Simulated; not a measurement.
The calculation used an electronic-structure code, DFT PBE, scalar-relativistic, plane waves, PAW. Cutoff 420 eV, Γ-centred meshes of about 0.25 Å⁻¹ or finer for metals and 0.3 Å⁻¹ for insulators (2π included), Gaussian smearing. These runs have no spin polarisation.

All energies are static (0 K, no zero-point motion).

Two forms of Rb2ZrH4 were relaxed alike.

1. Space group P-4m2 (No. 115), tetragonal, a = 3.779 Å, c = 11.181 Å. Rb has 6 H at 2.84–3.00 Å, 4 Rb at 3.78 Å and 4 Zr at 4.01 Å; around Zr lie 6 H at 2.00–2.04 Å, 4 Zr at 3.78 Å and 8 Rb at 4.01 Å; H on its first site has 2 Zr at 2.00 Å, 2 H at 2.34 Å, 4 H at 2.98 Å and 2 Rb at 3.00 Å; around H on its second site lie 1 Zr at 2.04 Å, 2 H at 2.34 Å and 4 Rb at 2.84 Å.

2. Space group R-3m (No. 166), trigonal, a = 3.711 Å, c = 34.970 Å. Rb is surrounded by 3 H at 2.58 Å, 6 Rb at 3.71 Å, 4 H at 3.74–3.82 Å and 3 Zr at 4.06 Å; Zr has 2 H at 2.00 Å, 6 H at 2.16 Å, 6 Zr at 3.71 Å and 6 Rb at 4.06 Å; around H on its first site lie 1 Zr at 2.00 Å and 3 Rb at 2.58 Å; H on its second site is surrounded by 3 Zr at 2.16 Å and 3 H at 2.22 Å.

**Question.** Which would you expect to be lower, and how large is the difference?

**Answer.** Cell 2 is lower, by 10 meV/atom. Cell 1 has space group P-4m2 (No. 115), 22.8 Å³/atom and no gap on its mesh; cell 2 has space group R-3m (No. 166), 19.9 Å³/atom and no gap. Counting H atoms around Rb and Zr (those within 1.25 times the shortest such distance or 1.15 times the sum of covalent radii), cell 1 has Rb 6, Zr 6 and cell 2 has Rb 3, Zr 8. The denser one is the lower, and pressure would at first widen the difference. Both come from trial cells of a structure search.

The zero gap of P-4m2, R-3m may come from the functional, which often closes small gaps, or the cell may be a true semimetal. With hydrogen, zero-point motion can shift such differences by 10 meV/atom or more. Trial moments fell under 0.15 μB along the way in R-3m; another start might hold them. With atoms moved at random, cell 1 and cell 2 came back.

Wall times with 7 atoms in the input, where recorded: PBE single point, 1.9 min; PBE cell relaxation (2 runs), 9.7 to 13 min each. They ran on one thread of Intel Xeon at 2.5 GHz (Skylake/Cascade Lake). Launch command: `dft run input.yaml --threads 1 --pin off --max-ram 2560MiB --backend cpu --events-out ev --progress --plain --runs-dir out`. This isn't a like-for-like benchmark. The hosts were shared, and the program was a development build.
